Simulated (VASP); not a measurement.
# GeSe in VASP 6.6.1, single-point calculation

INCAR

```
ISIF = 2
LREAL = .FALSE.
LCHARG = .FALSE.
LWAVE = .FALSE.
ENCUT = 520
EDIFF = 1E-7
IBRION = -1
AMIX = 3
SIGMA = 0.02
NELM = 100
ISMEAR = -1
BMIX = 0.0001
PREC = Accurate
GGA = PE
NBANDS = 17
IMIX = 1
NSW = 0
LASPH = .TRUE.
```

KPOINTS

```
KPOINTS created by Atomic Simulation Environment
0
Gamma
8 8 8
0 0 0
```

POSCAR

```
Ge Se
 1.0000000000000000
     0.0000000000000000    2.8108905653999998    2.8952172824000000
     2.8108905653999998    0.0000000000000000    2.8952172824000000
     2.8108905653999998    2.8108905653999998    0.0000000000000000
 Ge  Se
   1   1
Cartesian
  0.0000000000000000  0.0000000000000000  0.0000000000000000
  2.8108905653999998  2.8108905653999998  2.8952172824000004
```

The recommended PBE PAW datasets give the neutral cell 20 valence electrons.

Command

```
mpirun -np 1 vasp_std
```

OSZICAR

```
N       E                     dE             d eps       ncg     rms          rms(c)
DAV:   1     0.116134592707E+03    0.11613E+03   -0.10049E+04  2165   0.239E+03
DAV:   2     0.576539544511E+01   -0.11037E+03   -0.10610E+03  2174   0.438E+02
DAV:   3    -0.819353206380E+01   -0.13959E+02   -0.13860E+02  2410   0.101E+02
DAV:   4    -0.853553002176E+01   -0.34200E+00   -0.34175E+00  2497   0.159E+01
DAV:   5    -0.853994791364E+01   -0.44179E-02   -0.44176E-02  2493   0.212E+00    0.295E+00
DAV:   6    -0.143255136720E+02   -0.57856E+01   -0.32089E+01  2713   0.320E+01    0.113E+01
DAV:   7    -0.445930423629E+03   -0.43160E+03   -0.24002E+03  3658   0.250E+02    0.264E+02
DAV:   8    -0.263472145783E+05   -0.25901E+05   -0.15769E+05  3017   0.592E+03    0.142E+03
```

Standard output (part)

```
POSCAR found type information on POSCAR GeSe
 POSCAR found :  2 types and       2 ions
 LDA part: xc-table for (Slater+PW92), standard interpolation
 POSCAR, INCAR and KPOINTS ok, starting setup
 WAVECAR not read
 entering main loop
|     EEEEEEE  RRRRRR   RRRRRR   OOOOOOO  RRRRRR      ###     ###     ###     |
|     E        R     R  R     R  O     O  R     R     ###     ###     ###     |
|     E        R     R  R     R  O     O  R     R     ###     ###     ###     |
|     EEEEE    RRRRRR   RRRRRR   O     O  RRRRRR       #       #       #      |
|     E        R    R   R    R   O     O  R    R      ###     ###     ###     |
|     EEEEEEE  R     R  R     R  OOOOOOO  R     R     ###     ###     ###     |
|     ERROR FEXCP: supplied Exchange-correletion table                        |
|      is too small, maximal index : 5149                                     |
|       ---->  I REFUSE TO CONTINUE WITH THIS SICK JOB ... BYE!!! <----       |
```

VASP stopped with an error.

Task: Find the fault in these files.

Result: Mixing far too strong. VASP stopped with an error.

Time and hardware: the VASP run behind this (2 atoms in its input) lasted 27 s of wall time on one MPI rank of Intel Xeon Platinum 8488C. The host was shared with other jobs.
